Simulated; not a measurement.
The elements of this relaxed trial crystal are hidden behind letters.

```
lattice vectors (Å)
   4.2508    0.0000    0.0000
  -2.1254    3.6813    0.0000
   0.0000    0.0000   10.4336
fractional positions
X 0.3333 0.6667 0.6672
Z 0.0000 0.0000 0.9941
Z 0.6667 0.3333 0.3413
Q 0.3333 0.6667 0.9017
Q 0.6667 0.3333 0.5970
Q 0.0000 0.0000 0.2487
```

Theory: DFT PBE, scalar-relativistic, plane waves, PAW. Settings of the last relaxation (6-atom cell): 420 eV, 6×6×4 k points, Gaussian smearing of 0.02 eV, no spin polarisation.

```
Space group                              : P3m1 (No. 156)
Conventional cell                        : a = 4.251 Å, c = 10.434 Å
Volume per atom                          : 27.21 Å³
Density                                  : 5.31 g/cm³
Formation energy                         : −0.401 eV/atom
Gap on the 6×6×4 mesh of the 6-atom cell : 1.61 eV
```

Energies are uncorrected and count from the elements' standard states at the same level.

Question: X is an s-block element of period 2, Z is a d-block element of period 4 and Q is a p-block element of period 5. Which elements are they?

Answer: X = Be, Z = Zn, Q = Te, so the formula is BeZn2Te3. Density times volume gives a mean mass of 5.31 × 27.21/1.6605 = 87.0 u per atom, and this set has 87.1 u. Be has 4 Te at 2.45–2.56 Å; Zn on its first site is surrounded by 4 Te at 2.64–2.66 Å; around Te on its first site lie 1 Be at 2.45 Å and 3 Zn at 2.64 Å; 3 more sites not described. Other sets within the hints have nearly the same mass, so mass alone doesn't settle it; this one was computed.

These runs have no spin–orbit coupling, which can matter for Te. Kohn–Sham gaps at this level usually fall short of measured ones. The missing spin–orbit coupling can work the other way here. A later test with randomly moved atoms came back to the same energy, though modes that don't fit the test's cell weren't probed.

Wall times with 6 atoms in the input, where recorded: PBE single point, 3.8 s; PBE cell relaxation (2 runs), 25 to 34 s each. They ran on one thread of Intel Xeon 6975P-C (Granite Rapids). Launch command: `dft run input.yaml --threads 1 --pin off --max-ram 2560MiB --backend cpu --events-out ev --progress --plain --runs-dir out`. Each time covers all that its run computed. The hosts were shared with other jobs. The program was a development build.
